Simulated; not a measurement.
LiAlO$_{2}$ (R-3m): G0W0 and the choice of datasets

```
CELL_PARAMETERS angstrom
1.35100 0.78000 4.56767
-1.35100 0.78000 4.56767
0.00000 -1.56000 4.56767
ATOMIC_POSITIONS crystal
Al 0.00000 0.00000 0.00000
Li 0.50000 0.50000 0.50000
O 0.25000 0.25000 0.25000
O 0.75000 0.75000 0.75000
```

Held fixed:

| Property | Result |
| --- | --- |
| orbitals | PBE |
| k mesh | 4×4×4 |
| empty bands | 186 |
| response cutoff | 200 eV |
| frequencies | contour deformation |
| q → 0 term | analytic weight of Carrier, Rohra and Görling |
| band sums | cut at the band count |

The gap is read direct at Γ, linearised, between the Kohn-Sham band edges among the points solved. The direct gap is read between the top filled and lowest empty Kohn-Sham band at Γ.

| datasets, wave cutoff | KS gap (eV) | G0W0 gap (eV) | direct at Γ (eV) |
| --- | --- | --- | --- |
| all-electron, 3300 eV | 6.71 | 9.63 | 9.63 |
| hard PAW, 700 eV | 6.71 | 9.63 | 9.63 |
| hand-made PAW, accurate, 1050 eV | 6.71 | 9.65 | 9.65 |
| hand-made PAW, 930 eV | 6.71 | 9.65 | 9.65 |
| JTH PAW, 700 eV | 6.68 | 9.61 | 9.61 |
| soft PAW (1st gen.), 420 eV | 6.71 | 9.67 | 9.67 |
| norm-conserving, 1240 eV | 6.70 | ? | ? |
| all-electron, no relativity, 3300 eV | 6.77 | 9.70 | 9.70 |

Fill in the row for norm-conserving, 1240 eV.

G0W0 gap 9.39 eV, direct at Γ 9.39 eV.

The cell is a model at fixed atoms and needn't be the relaxed known crystal. Soft PAW datasets can miss an all-electron G0W0 gap by more than 5 %. With norm-conserving pseudopotentials the core–valence exchange is only approximate, which can shift gaps by tenths of an eV and RPA lattice constants by most of a per cent. The mesh is coarse, so these are values at the stated settings, not converged ones. Band sums or response are cut, so the gap isn't at its basis limit. The gap is read on the mesh, and the crystal's band edges can lie off it.
